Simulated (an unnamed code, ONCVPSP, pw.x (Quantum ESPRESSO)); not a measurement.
From atom to crystal: ONCV potential for Ga

ONCVPSP 4.0.1.1 (patched build) input, shortened (lines: element, Z, core and valence counts, functional; n l f; lmax; l rc ep ncon nbas qcut; lloc lpopt rc5 dvloc0; l nproj debl; icmod fcfact rcfact), PBEsol, scalar-relativistic:

```
  Ga 31.00    6    2  -116133      upf
    1    0    2.00
    2    0    2.00
    2    1    6.00
    3    0    2.00
    3    1    6.00
    3    2   10.00
    4    0    2.00
    4    1    1.00
    2
    0    1.70    0.00    3    6    3.50
    1    2.35    0.00    4    8    4.10
    2    2.20    0.25    4    8    4.40
    4    5    1.70    4.00
    0    2    2.50
    1    1    1.70
    2    1    1.90
    3    5.50    1.05
```

Crystal test: bcc Ga in pw.x 7.5, no spin, 14³ k-points, Fermi–Dirac smearing 0.01 Ry, cutoffs 65/260 Ry. The reference is all-electron LAPW (unnamed code) with the same functional, mesh and smearing; V0 and B0 come from Birch–Murnaghan fits to the pressures at five volumes. Errors are pseudo minus all-electron; Δ is the rms difference of the E(V) curves that follow from these fits, minima aligned, over ±6 % about the mean V0. Mesh and smearing are coarse, so the numbers serve the comparison and aren't converged zero-temperature values; the lattice is a test structure that the element need not adopt.

All-electron: a0 = 3.298 Å (V0 = 17.94 Å³/atom), B0 = 59.1 GPa.

**Question.** How far does the potential miss the all-electron equation of state?

**Answer.** mean pressure error (GPa): -1.13; a0 (Å): 3.276; a0 error (%): -0.67; B0 error (%): +2.9; Δ (meV/atom): 4.7. This is a poor potential for the solid.

| V (Å³/atom) | P all-electron (GPa) | P pseudo (GPa) |
| --- | --- | --- |
| 17.214 | 2.71 | 1.35 |
| 17.667 | 0.93 | -0.29 |
| 18.120 | -0.58 | -1.70 |
| 18.573 | -1.88 | -2.90 |
| 19.026 | -2.99 | -3.92 |

**Question.** At the middle volume, how do free energy and pressure move when the wave cutoff is lowered (ecutrho kept at four times it)?

**Answer.**

```csv
cutoff (Ry),shift of F (meV/atom),shift of P (GPa)
29,+25.0,-0.07
39,+18.4,+0.03
52,+8.1,-0.21
```

The run at the middle volume (104 k-points, 6 iterations) took about 11 s on one core of a shared host (Neoverse-V1, 64 threads, 503 GiB, load 15).
